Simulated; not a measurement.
## CdCl$_{2}$: reading a single point

```yaml
crystal:
  lattice:
    - [1.88181, 3.25939, 0.00000]
    - [-1.88181, 3.25939, 0.00000]
    - [0.00000, -2.17293, 5.92969]
  atoms:
    - { symbol: Cd, position: [0.00000, 0.00000, 0.00000] }
    - { symbol: Cl, position: [0.25000, 0.25000, 0.75000] }
    - { symbol: Cl, position: [0.75000, 0.75000, 0.25000] }
```

Method: r2SCAN, no spin polarisation; PAW, plane waves to 500 eV, 8×8×8 Γ-centred mesh, fermi-dirac occupations (width 0.1 eV), atoms fixed.

(1) Is the cell too large or too small?

(2) Is it stable against the elements?

(3) Where is the largest force?

(4) Which element gives electrons and which takes them?

(5) What do density and ELF say about some of the short contacts?

(6) Metal or insulator? Give the gap.

(7) Which orbitals make up the band edges?

Origin: a known structure type with other elements, at an estimated volume, so it need not be a known compound.

Results:

(1) The pressure is 1.5 GPa (compression positive), so with the atoms held at these fractions the cell would first expand. The principal stresses 0.5, 2.0, 2.0 GPa differ, so its shape would change too.

(2) -1.37 eV an atom against the elements' usual phases (free molecules for gases, crystals otherwise, with no correction for O₂ or N₂), so it is bound against them; other compounds may still compete. Relaxing would lower it.

(3) The largest is on Cl2 (and as large on other atoms): 0.08 eV/Å, components (0.00, 0.00, 0.08). It makes 56° with the line to a nearest neighbour, Cd1 at 2.63 Å.

(4) Bader charges in e: Cd +1.21, Cl -0.60. In the mean Cd gives up most and Cl takes most.

(5) Cd–Cl at 2.63 Å: least valence density 0.30 e/Å³ and ELF 0.14 there. These are pseudo-fields; inside the PAW spheres they differ from the all-electron ones.

(6) The gap is 4.26 eV, indirect (the least direct gap found is 4.38 eV).

(7) Within 0.7 eV of the edges, the states project mainly on Cl p (93 %) below the gap and on Cd s (65 %), Cl p (22 %) and Cl s (12 %) above it.

Timing: the run behind this (3 atoms in its input) took 53 s on one thread (processor not recorded). The program was a development build.
